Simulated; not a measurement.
The elements of this relaxed trial crystal are hidden behind letters.

```
lattice vectors (Å)
   3.5477    2.0483    3.3759
  -3.5477    2.0483    3.3759
   0.0000   -4.0965    3.3759
fractional positions
X 0.7616 0.7616 0.7616
X 0.2384 0.2384 0.2384
Z 0.2876 0.2876 0.7649
Z 0.2351 0.7124 0.7124
Z 0.7649 0.2876 0.2876
Z 0.7124 0.7124 0.2351
Z 0.7124 0.2351 0.7124
Z 0.2876 0.7649 0.2876
```

Level of theory: DFT PBE, scalar-relativistic, plane waves, PAW. Settings of the last relaxation (8-atom cell): 420 eV, 6×6×6 k points, Gaussian smearing of 0.10 eV, no spin polarisation.

```
Space group                              : R-3m (No. 166)
Conventional cell                        : a = 7.095 Å, c = 10.128 Å
Volume per atom                          : 18.40 Å³
Density                                  : 3.74 g/cm³
Energy over the elements                 : −0.01 eV/atom
Gap on the 6×6×6 mesh of the 8-atom cell : 0 eV (a metal)
```

Energies are uncorrected and count from the elements' standard states at the same level.

Question: X is a p-block element of period 4 and Z is a p-block element of period 3. Which elements are they?

Answer: X = Ge, Z = P, so the formula is GeP3. Density times volume gives a mean mass of 3.74 × 18.40/1.6605 = 41.4 u per atom, and this set has 41.4 u. Ge has 3 P at 2.49 Å and 3 P at 2.88 Å; P is surrounded by 2 P at 2.23 Å, 1 Ge at 2.49 Å and 1 Ge at 2.88 Å. Other sets within the hints have nearly the same mass, so mass alone doesn't settle it; this one was computed.

A later test with randomly moved atoms came back to the same energy, though modes that don't fit the test's cell weren't probed.

Run times: of two of the runs behind this (PBE cell relaxation; inputs of 8 atoms), the shorter took 8.8 s of wall time and the longer 76 s, on one thread of Intel Xeon at 2.7 GHz. Launch command: `dft run input.yaml --threads 1 --pin off --max-ram 2560MiB --backend cpu --events-out ev --progress --plain --runs-dir out`. The hosts were shared, so the times are rough. The program was a development build.
